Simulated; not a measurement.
Theory: DFT PBE, scalar-relativistic, plane waves, PAW. Settings: cutoff 420 eV, Γ-centred meshes spaced at most about 0.3 Å⁻¹, and about 0.25 Å⁻¹ or finer for metals (2π included), Gaussian smearing. No spin polarisation.

Each guess is relaxed in cell and atoms at zero pressure, on a coarse mesh first where it starts far from rest and then on a converged one. The steps can't lower the symmetry of the start, but it can rise. Energies are static (0 K, no zero-point motion).

Two unrelaxed guesses for Si₂Sb₂Se:

A.

```cif
data_structure
_symmetry_space_group_name_H-M 'P6/mmm'
_symmetry_Int_Tables_number 191
_cell_length_a 6.7638
_cell_length_b 6.7638
_cell_length_c 3.6526
_cell_angle_alpha 90.000
_cell_angle_beta 90.000
_cell_angle_gamma 120.000
_cell_volume 144.71
loop_
_atom_site_label
_atom_site_type_symbol
_atom_site_symmetry_multiplicity
_atom_site_Wyckoff_symbol
_atom_site_fract_x
_atom_site_fract_y
_atom_site_fract_z
_atom_site_occupancy
Si1 Si 2 c 0.33333 0.66667 0.00000 1
Sb1 Sb 2 d 0.33333 0.66667 0.50000 1
Se1 Se 1 a 0.00000 0.00000 0.00000 1
```

B.

```cif
data_structure
_symmetry_space_group_name_H-M 'I4/mmm'
_symmetry_Int_Tables_number 139
_cell_length_a 4.5757
_cell_length_b 4.5757
_cell_length_c 11.1247
_cell_angle_alpha 90.000
_cell_angle_beta 90.000
_cell_angle_gamma 90.000
_cell_volume 232.92
loop_
_atom_site_label
_atom_site_type_symbol
_atom_site_symmetry_multiplicity
_atom_site_Wyckoff_symbol
_atom_site_fract_x
_atom_site_fract_y
_atom_site_fract_z
_atom_site_occupancy
Si1 Si 4 e 0.00000 0.00000 0.37500 1
Sb1 Sb 4 d 0.00000 0.50000 0.25000 1
Se1 Se 2 a 0.00000 0.00000 0.00000 1
```

Question: Where do they end, and which end is lower?

Answer: B ends lower, by 67 meV/atom. A: P6/mmm at 28.9 Å³/atom → P6/mmm at 24.1 Å³/atom; B: I4/mmm at 23.3 Å³/atom → I4/mmm at 22.6 Å³/atom. The shortest distance is 2.80 Å (Si–Sb) in the end of A and 2.36 Å (Si–Si) in the end of B. The end of A holds Sb–Sb nets (shortest 2.87 Å); the end of B holds Si–Si pairs (shortest 2.36 Å). End of A. Conventional cell: a = 4.978 Å, c = 5.608 Å. Around Si lie 2 Sb at 2.80 Å, 3 Si at 2.87 Å and 3 Se at 2.87 Å; around Sb lie 2 Si at 2.80 Å and 3 Sb at 2.87 Å; Se is surrounded by 6 Si at 2.87 Å. End of B. Conventional cell: a = 5.042 Å, c = 8.900 Å. Si has 1 Si at 2.36 Å, 4 Sb at 2.73 Å, 1 Se at 3.27 Å and 4 Se at 3.76 Å; Sb is surrounded by 4 Si at 2.73 Å and 4 Se at 3.36 Å; Se has 2 Si at 3.27 Å, 8 Sb at 3.36 Å and 8 Si at 3.76 Å.

Ends held by symmetry can be saddle points. Neither end is the lowest form computed: that has space group P-3m1 (No. 164) and lies 42 meV/atom below the better end. Even the lowest of the cells shown lies +0.26 eV/atom against the elements. Spin–orbit coupling, which can matter for Sb, is left out. Some structure types and database cells were kept out of the candidates from the start, so a known form may be missing.
